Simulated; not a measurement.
**Which arrangement of a defect in β-Ga2O3 is lowest?**

Calculated with an electronic-structure code (density functional theory, PAW, plane waves); no spin–orbit coupling unless a column names it. Supercell Ga47ZnO72, charge −1, a = 12.277 Å, b = 9.142 Å, c = 11.621 Å, α = 90.00°, β = 103.72°, γ = 90.00°, the single k point (¼, ¼, ¼) without its symmetry partners. All starts hold the same atoms, so total energies compare directly. Each was relaxed with PBEsol in a fixed cell.

Starts (places in fractions of the cell):
- start 1: Zn started on a Ga site at (0.410, 0.500, 0.602)
- start 2: Zn started on a Ga site at (0.659, 0.333, 0.657)

**Question.** Which start is likely to end lowest, and by about how much?

**Answer.** PBEsol: start 1, by 0.06 eV over the next.

```
  start  PBEsol energy above the lowest (eV)  moment (μB; PBEsol)    nearest atoms at the end (Å)
start 1                                 0.00          0 (no spin)  O 1.91, O 1.92, O 1.92, O 1.96
start 2                                 0.06          0 (no spin)  O 2.00, O 2.02, O 2.02, O 2.11
```

By PBEsol the Boltzmann weight of the second against the lowest is about 0.5 at 1000 K, before site counts and vibrations.

Nearest atoms count from the first placed atom, else from the first vacant site. Each end is a point of small forces, not tested as a minimum, and a lower structure may exist that no start reached.

Timing: 4 timed runs behind this (inputs of 120 atoms) needed 5.5 to 56 s of wall time each, on one NVIDIA GB200 GPU, with 8 threads of Arm Neoverse V2. Launch command: `dft run in.yaml --threads 8 --pin off --max-ram 118750MiB --runs-dir r --events-out ev --progress --plain --backend cuda --devices 0, --max-vram 170GiB`. The hosts were shared, and the program was a development build.
